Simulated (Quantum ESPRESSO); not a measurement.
# FeO (F-43m) in Quantum ESPRESSO: notebook

The runs below take FeO through single point, with PBE, HSE06.

Program: Quantum ESPRESSO 7.5. These are calculated values, not measurements. Logs are shortened: lines on timing, memory, paths and dates and some standing lists are left out, and cuts for length are marked.

## (1) The structure

Symmetry: F-43m, No. 216, cubic system. Conventional cell: a = 4.764 Å, b = 4.764 Å, c = 4.764 Å, α = 90.00°, β = 90.00°, γ = 90.00°. Fe (site symmetry -43m) is surrounded by 4 O at 2.06 Å. Around O (site symmetry -43m) lie 4 Fe at 2.06 Å.

The cell comes from a database or a generator and needn't be the stable form of this composition.

## (2) Single point, PBE, collinear spin, ferromagnetic start

The input, pw.in:

```
&CONTROL
  calculation = 'scf'
  prefix = 'pwscf'
  outdir = './tmp'
  pseudo_dir = './pseudo'
  tprnfor = .true.
  tstress = .true.
  disk_io = 'nowf'
/
&SYSTEM
  ibrav = 0
  nat = 2
  ntyp = 2
  ecutwfc = 88
  nbnd = 21
  occupations = 'smearing'
  smearing = 'fd'
  degauss = 0.00367493
  nspin = 2
  starting_magnetization(1) = 0.1875
  starting_magnetization(2) = 0
/
&ELECTRONS
  conv_thr = 4d-10
  electron_maxstep = 120
  mixing_beta = 0.3
/
ATOMIC_SPECIES
Fe    55.8450 Fe_ONCV_PBE-1.2.upf
O     15.9990 O_ONCV_PBE-1.2.upf
CELL_PARAMETERS angstrom
   0.0000000000    2.3818830800    2.3818830800
   2.3818830800    0.0000000000    2.3818830800
   2.3818830800    2.3818830800    0.0000000000
ATOMIC_POSITIONS crystal
Fe     0.0000000000    0.0000000000    0.0000000000
O      0.2500000000    0.2500000000    0.2500000000
K_POINTS automatic
4 4 4 0 0 0
```

Potentials or basis: SG15 PBE 1.2.

Started as:

```sh
> OMP_NUM_THREADS=1 mpirun -n 2 pw.x -nk 2 -in pw.in > pw.out
```

pw.out:

```text
This program is part of the open-source Quantum ESPRESSO suite
     for quantum simulation of materials; please cite
[... 6 lines left out ...]
     using ibrav=0 with symmetry is DISCOURAGED, use correct ibrav instead

     K-points division:     npool     =       2
     Subspace diagonalization in iterative solution of the eigenvalue problem:
     a serial algorithm will be used

     G-vector sticks info
     --------------------
     sticks:   dense  smooth     PW     G-vecs:    dense   smooth      PW
     Sum         967     967    295                20179    20179    3215

     Using Slab Decomposition

     bravais-lattice index     =            0
     lattice parameter (alat)  =       6.3655  a.u.
     unit-cell volume          =     182.3845 (a.u.)^3
     number of atoms/cell      =            2
     number of atomic types    =            2
     number of electrons       =        22.00
     number of Kohn-Sham states=           21
     kinetic-energy cutoff     =      88.0000  Ry
     charge density cutoff     =     352.0000  Ry
     scf convergence threshold =      4.0E-10
     mixing beta               =       0.3000
     number of iterations used =            8  plain     mixing
     Exchange-correlation= PBE
                           (   1   4   3   4   0   0   0)

     celldm(1)=   6.365526  celldm(2)=   0.000000  celldm(3)=   0.000000
     celldm(4)=   0.000000  celldm(5)=   0.000000  celldm(6)=   0.000000

     crystal axes: (cart. coord. in units of alat)
               a(1) = (   0.000000   0.707107   0.707107 )
               a(2) = (   0.707107   0.000000   0.707107 )
               a(3) = (   0.707107   0.707107   0.000000 )

     reciprocal axes: (cart. coord. in units 2 pi/alat)
               b(1) = ( -0.707107  0.707107  0.707107 )
               b(2) = (  0.707107 -0.707107  0.707107 )
               b(3) = (  0.707107  0.707107 -0.707107 )

     PseudoPot. # 1 for Fe read from file:
     Fe_ONCV_PBE-1.2.upf
     Pseudo is Norm-conserving, Zval = 16.0
     Generated using ONCVPSP code by D. R. Hamann
     Using radial grid of  602 points,  6 beta functions with:
                l(1) =   0
                l(2) =   0
                l(3) =   1
                l(4) =   1
                l(5) =   2
                l(6) =   2

     PseudoPot. # 2 for O  read from file:
     O_ONCV_PBE-1.2.upf
     Pseudo is Norm-conserving, Zval =  6.0
     Generated using ONCVPSP code by D. R. Hamann
     Using radial grid of  602 points,  4 beta functions with:
                l(1) =   0
                l(2) =   0
                l(3) =   1
                l(4) =   1

     atomic species   valence    mass     pseudopotential
     Fe               16.00    55.84500     Fe( 1.00)
     O                 6.00    15.99900     O ( 1.00)

     Starting magnetic structure
     atomic species   magnetization
     Fe              0.188
     O               0.000

     24 Sym. Ops. (no inversion) found

   Cartesian axes

     site n.     atom                  positions (alat units)
         1        Fe     tau(   1) = (   0.0000000   0.0000000   0.0000000  )
         2        O      tau(   2) = (   0.3535534   0.3535534   0.3535534  )

     number of k points=     8  Fermi-Dirac smearing, width (Ry)=  0.0037
                       cart. coord. in units 2pi/alat
        k(    1) = (   0.0000000   0.0000000   0.0000000), wk =   0.0156250
        k(    2) = (   0.1767767   0.1767767  -0.1767767), wk =   0.1250000
        k(    3) = (  -0.3535534  -0.3535534   0.3535534), wk =   0.0625000
        k(    4) = (   0.3535534   0.0000000   0.0000000), wk =   0.0937500
        k(    5) = (  -0.1767767  -0.5303301   0.5303301), wk =   0.3750000
        k(    6) = (   0.0000000  -0.3535534   0.3535534), wk =   0.1875000
        k(    7) = (  -0.7071068   0.0000000   0.0000000), wk =   0.0468750
        k(    8) = (  -0.7071068   0.3535534   0.0000000), wk =   0.0937500

     Dense  grid:    20179 G-vectors     FFT dimensions: (  40,  40,  40)

     Generating pointlists ...
     new r_m :   0.2526 (alat units)  1.6080 (a.u.) for type    1
     new r_m :   0.2526 (alat units)  1.6080 (a.u.) for type    2

     Initial potential from superposition of free atoms

     starting charge      21.9540, renormalised to      22.0000
     Starting wfcs are random

     Self-consistent Calculation

     iteration #  1     ecut=    88.00 Ry     beta= 0.30
     Davidson diagonalization with overlap
     ethr =  1.00E-02,  avg # of iterations =  9.4

     total energy              =    -268.53608212 Ry
     estimated scf accuracy    <       0.39482424 Ry

     total magnetization       =     4.03 Bohr mag/cell
     absolute magnetization    =     4.03 Bohr mag/cell

     iteration #  2     ecut=    88.00 Ry     beta= 0.30
     Davidson diagonalization with overlap
     ethr =  1.79E-03,  avg # of iterations =  1.8

     total energy              =    -268.61676007 Ry
     estimated scf accuracy    <       0.06097083 Ry

     total magnetization       =     3.93 Bohr mag/cell
     absolute magnetization    =     3.93 Bohr mag/cell

     iteration #  3     ecut=    88.00 Ry     beta= 0.30
     Davidson diagonalization with overlap
     ethr =  2.77E-04,  avg # of iterations =  2.6

     total energy              =    -268.63489651 Ry
     estimated scf accuracy    <       0.02091052 Ry

     total magnetization       =     4.03 Bohr mag/cell
     absolute magnetization    =     4.03 Bohr mag/cell

     iteration #  4     ecut=    88.00 Ry     beta= 0.30
     Davidson diagonalization with overlap
     ethr =  9.50E-05,  avg # of iterations =  1.4

     total energy              =    -268.63991688 Ry
     estimated scf accuracy    <       0.00419781 Ry

     total magnetization       =     4.03 Bohr mag/cell
     absolute magnetization    =     4.04 Bohr mag/cell

     iteration #  5     ecut=    88.00 Ry     beta= 0.30
     Davidson diagonalization with overlap
     ethr =  1.91E-05,  avg # of iterations =  2.4

     total energy              =    -268.64079248 Ry
     estimated scf accuracy    <       0.00047546 Ry
[... 58 lines left out ...]
     total energy              =    -268.64114050 Ry
     estimated scf accuracy    <       0.00000006 Ry

     total magnetization       =     4.03 Bohr mag/cell
     absolute magnetization    =     4.08 Bohr mag/cell

     iteration # 12     ecut=    88.00 Ry     beta= 0.30
     Davidson diagonalization with overlap
     ethr =  2.51E-10,  avg # of iterations =  2.6

     total energy              =    -268.64114065 Ry
     estimated scf accuracy    <       0.00000002 Ry

     total magnetization       =     4.03 Bohr mag/cell
     absolute magnetization    =     4.08 Bohr mag/cell

     iteration # 13     ecut=    88.00 Ry     beta= 0.30
     Davidson diagonalization with overlap
     ethr =  9.13E-11,  avg # of iterations =  2.2

     total energy              =    -268.64114076 Ry
     estimated scf accuracy    <          6.0E-10 Ry

     total magnetization       =     4.03 Bohr mag/cell
     absolute magnetization    =     4.08 Bohr mag/cell

     iteration # 14     ecut=    88.00 Ry     beta= 0.30
     Davidson diagonalization with overlap
     ethr =  2.72E-12,  avg # of iterations =  2.4

     Magnetic moment per site  (integrated on atomic sphere of radius R)
     atom   1 (R=0.253)  charge= 13.3095  magn=  3.4189
     atom   2 (R=0.253)  charge=  5.5880  magn=  0.3070

     End of self-consistent calculation

 ------ SPIN UP ------------

          k = 0.0000 0.0000 0.0000 (  2637 PWs)   bands (ev):

   -79.7059 -46.1336 -46.1336 -46.1336  -9.6077   3.7962   3.7962   3.7962
     6.2356   6.2356   9.0963   9.2838   9.2838   9.2838  22.2002  22.2002
    22.2002  27.7268  27.7268  27.7268  28.0407

          k = 0.1768 0.1768-0.1768 (  2548 PWs)   bands (ev):

   -79.7053 -46.1413 -46.1348 -46.1348  -9.3933   3.4019   3.9608   3.9608
     6.2362   6.2362   7.8307   8.9471   8.9471  11.4204  18.6763  22.2384
    22.2384  25.7115  26.7725  26.7725  32.8189

          k =-0.3536-0.3536 0.3536 (  2512 PWs)   bands (ev):

   -79.7047 -46.1491 -46.1360 -46.1360  -9.1748   3.3570   4.0854   4.0854
     6.3924   6.3924   6.6383   8.5040   8.5040  14.1982  15.5679  21.7280
    21.7280  25.1619  28.3469  28.3469  32.2936

          k = 0.3536 0.0000 0.0000 (  2557 PWs)   bands (ev):

   -79.7051 -46.1412 -46.1365 -46.1365  -9.3251   3.2022   4.1381   4.1381
     6.0222   6.3534   8.2057   8.4661   8.4661  11.7994  19.8776  21.2259
    21.7520  21.7520  30.2060  30.8778  32.0477

          k =-0.1768-0.5303 0.5303 (  2530 PWs)   bands (ev):

   -79.7045 -46.1468 -46.1399 -46.1378  -9.1119   3.3564   4.2491   4.3499
     6.2080   6.4116   6.7773   7.8648   8.0243  14.4652  17.1188  19.2574
    21.7847  23.8296  30.4494  30.5730  31.6798

          k = 0.0000-0.3536 0.3536 (  2548 PWs)   bands (ev):

   -79.7047 -46.1449 -46.1402 -46.1360  -9.1810   3.5636   3.9186   4.1743
     6.1889   6.3935   7.2695   7.6056   8.6050  13.8810  17.9142  18.4817
    22.3163  26.3636  26.8312  30.9548  31.6025

          k =-0.7071 0.0000 0.0000 (  2498 PWs)   bands (ev):

   -79.7043 -46.1489 -46.1395 -46.1395  -9.0451   3.0131   4.6905   4.6905
     6.1577   6.4729   7.0528   7.4250   7.4250  14.0270  17.8799  19.4633
    21.9974  21.9974  28.3855  32.6081  35.1404

          k =-0.7071 0.3536 0.0000 (  2520 PWs)   bands (ev):

   -79.7043 -46.1454 -46.1430 -46.1395  -9.0446   3.5491   4.1602   4.7137
     6.2891   6.3215   6.6614   6.9695   7.9076  15.6458  17.8740  18.5749
    19.2930  26.0462  28.2361  31.1772  31.6988

 ------ SPIN DOWN ----------

          k = 0.0000 0.0000 0.0000 (  2637 PWs)   bands (ev):

   -76.3610 -42.0304 -42.0304 -42.0304  -9.0746   5.2676   5.2676   5.2676
     9.5438  10.2763  10.2763  12.1489  12.1489  12.1489  23.0745  23.0745
    23.0745  27.9768  28.1780  28.1780  28.1780

          k = 0.1768 0.1768-0.1768 (  2548 PWs)   bands (ev):

   -76.3603 -42.0405 -42.0320 -42.0320  -8.8457   4.3537   5.3813   5.3813
    10.2124  10.2124  10.8615  11.9141  11.9141  12.1809  19.2949  23.1113
    23.1113  26.0795  27.4807  27.4807  33.3452

          k =-0.3536-0.3536 0.3536 (  2512 PWs)   bands (ev):

   -76.3597 -42.0506 -42.0335 -42.0335  -8.6103   3.8612   5.4743   5.4743
    10.1172  10.4080  10.4080  11.4419  11.4419  14.8530  16.2508  22.5907
    22.5907  25.5229  29.2646  29.2646  32.9936

          k = 0.3536 0.0000 0.0000 (  2557 PWs)   bands (ev):

   -76.3601 -42.0404 -42.0342 -42.0342  -8.7730   4.2552   5.4146   5.4146
     9.6940  10.4585  11.5391  11.5501  11.5501  12.2817  20.9322  21.7876
    22.4935  22.4935  30.6925  31.5409  32.6095

          k =-0.1768-0.5303 0.5303 (  2530 PWs)   bands (ev):

   -76.3595 -42.0477 -42.0386 -42.0358  -8.5434   4.1752   5.1981   5.5440
     9.5050  10.3243  10.4539  11.2313  11.2741  15.2544  17.9406  20.1482
    22.5584  24.6150  31.0418  31.2738  32.2063

          k = 0.0000-0.3536 0.3536 (  2548 PWs)   bands (ev):

   -76.3597 -42.0452 -42.0389 -42.0335  -8.6177   4.2899   5.0426   5.5185
    10.0460  10.0652  10.5674  11.0149  11.7376  14.6629  18.5134  19.3721
    23.1737  27.1479  27.6685  31.4450  32.1018

          k =-0.7071 0.0000 0.0000 (  2498 PWs)   bands (ev):

   -76.3592 -42.0504 -42.0380 -42.0380  -8.4721   3.9199   5.6220   5.6220
     9.1348  10.5398  10.6457  10.8432  10.8432  15.0219  18.8727  20.3773
    22.7556  22.7556  28.9615  32.7567  35.6442

          k =-0.7071 0.3536 0.0000 (  2520 PWs)   bands (ev):

   -76.3592 -42.0459 -42.0425 -42.0380  -8.4709   4.5714   4.8849   5.5364
     9.0950   9.9899  10.6366  10.7811  11.4287  16.5909  19.0350  19.2136
    19.9417  27.0499  28.8221  31.5627  32.2107

     the Fermi energy is    10.0824 ev

!    total energy              =    -268.64114076 Ry
     estimated scf accuracy    <          3.1E-11 Ry
     smearing contrib. (-TS)   =      -0.00150675 Ry
     internal energy E=F+TS    =    -268.63963401 Ry

     The total energy is F=E-TS. E is the sum of the following terms:
     one-electron contribution =    -156.35387284 Ry
     hartree contribution      =      85.62964275 Ry
     xc contribution           =     -32.09491384 Ry
     ewald contribution        =    -165.82049008 Ry

     total magnetization       =     4.03 Bohr mag/cell
     absolute magnetization    =     4.08 Bohr mag/cell

     convergence has been achieved in  14 iterations

     Forces acting on atoms (cartesian axes, Ry/au):

     atom    1 type  1   force =    -0.00000000    0.00000000    0.00000000
     atom    2 type  2   force =     0.00000000   -0.00000000   -0.00000000

     Total force =     0.000000     Total SCF correction =     0.000000

     Computing stress (Cartesian axis) and pressure

          total   stress  (Ry/bohr**3)                   (kbar)     P=     -115.48
  -0.00078501  -0.00000000  -0.00000000         -115.48       -0.00       -0.00
  -0.00000000  -0.00078501   0.00000000           -0.00     -115.48        0.00
   0.00000000   0.00000000  -0.00078501            0.00        0.00     -115.48

=------------------------------------------------------------------------------=
   JOB DONE.
=------------------------------------------------------------------------------=
```

Run time: 9.9 s. Hardware: 2 MPI ranks of Arm Neoverse V2, shared host; peak memory 0.16 GiB.

Results:

```yaml
Free_energy: -3655.0489 eV
Pressure: -11.5 GPa
Band_gap_on_the_k_mesh: none (metal or under the smearing width)
Net_moment: 4.03 μB per cell
Absolute_moment: 4.08 μB per cell
Site_moments: Fe +3.42; O +0.31 μB
Valence_electrons_inside_the_program's_atomic_spheres: Fe 13.31; O 5.59
```

Caveat: the k mesh is coarse (spacing up to 0.57 Å⁻¹), so the values aren't converged; a cell with one magnetic atom can't hold antiferromagnetic order, which such compounds often take; semilocal functionals often make such compounds metallic where correlation or magnetic order opens a gap, which also shifts bond lengths. With open d or f shells a metallic result of PBE can be an artefact of self-interaction; +U or a hybrid may open a gap.

(Continued in part 2 of 2.)
